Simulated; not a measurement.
A crystal relaxed with r2SCAN in a PAW code has space group P3m1 (No. 156) and a = 3.455 Å, c = 11.248 Å.

```
atom  site       x       y       z
  Ga    1b  0.3333  0.6667  0.0023
  Xx    1b  0.3333  0.6667  0.4993
  Xx    1c  0.6667  0.3333  0.2398
  Xx    1c  0.6667  0.3333  0.7590
   N    1b  0.3333  0.6667  0.1737
   N    1b  0.3333  0.6667  0.6912
   N    1c  0.6667  0.3333  0.4317
   N    1c  0.6667  0.3333  0.9530
```

The r2SCAN gap is direct at Γ: 0.28 eV. The HSE06 gap is direct at Γ: 0.96 eV. Meshes: r2SCAN 12×12×2, HSE06 6×6×2.

Task: Which element is Xx?
A. B
B. In
C. Al
D. Tl

Result: B. Xx is In: In3GaN4 as one 8-atom ordering (P3m1) on the wurtzite lattice. Ga is surrounded by 4 N at 1.93–2.07 Å; In is surrounded by 4 N at 2.13–2.16 Å; In is surrounded by 4 N at 2.14–2.18 Å; N is surrounded by 1 Ga at 1.93 Å and 3 In at 2.13 Å; N is surrounded by 4 In at 2.14–2.16 Å; N is surrounded by 4 In at 2.13–2.16 Å; N is surrounded by 3 Ga at 2.07 Å and 1 In at 2.18 Å.

Values at 0 K without nuclear motion; spin polarisation is off, and the phase may be a hypothetical one.

Spin-orbit coupling is left out, which matters wherever the heavy atoms make up the band edges.

The meshes of the hybrids are coarse, so their gaps aren't converged to the digits shown.

Time and hardware: 5 timed runs behind this (inputs of 8 atoms) took 9.1 s to 1.9 min of wall time each (median 42 s), on 4 threads of Intel Xeon Platinum 8175M (Skylake/Cascade Lake). For example: r2SCAN single point, 14 s; r2SCAN relaxation, 51 s; HSE06 single point, 1.9 min. Each time covers all that its run computed. The hosts were shared with other jobs. The program was a development build.
